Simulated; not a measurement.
# Ga, bcc: geometry optimisation

Theory: DFT, RPBE, plane waves (420 eV) with PAW, scalar-relativistic. The PAW files were generated under PBE, with cores re-solved for the functional.

k-point mesh 13×13×13, Fermi-Dirac smearing 0.1 eV, no spin polarisation. Cell and atoms relax.

Starting structure:

```yaml
crystal:
  lattice:
    - [-1.6983540166, 1.6983540166, 1.6983540166]
    - [1.6983540166, -1.6983540166, 1.6983540166]
    - [1.6983540166, 1.6983540166, -1.6983540166]
  atoms:
    - { symbol: Ga, position: [0.0, 0.0, 0.0] }
hamiltonian:
  xc: rpbe
  pseudopotentials:
    kind: paw
    paw:
      Ga: "pseudopotentials/Ga.paw"
basis:
  ecutwfc: 420
  fft_grid_basis: typed
kpoints:
  mp_grid: { grid: [13, 13, 13], shift: [0, 0, 0] }
magnetization:
  spin_polarized: false
scf:
  occupations: { method: fermi_dirac, width: 0.1 }
relax:
  max_steps: 60
  f_tol: 0.01
  cell: {}
```

Task: What cell does the relaxation end in?

Result: Im-3m with a = 3.415 Å; 19.92 Å³ per atom against 19.59 at the start (1.6 %).

Task: How much energy does the relaxation gain?

Result: 0.7 meV per atom.

Run time: the RPBE relaxation behind this needed 2.3 s (wall time) on 2 threads of Arm Neoverse V2. The host was shared, and the program was a development build.
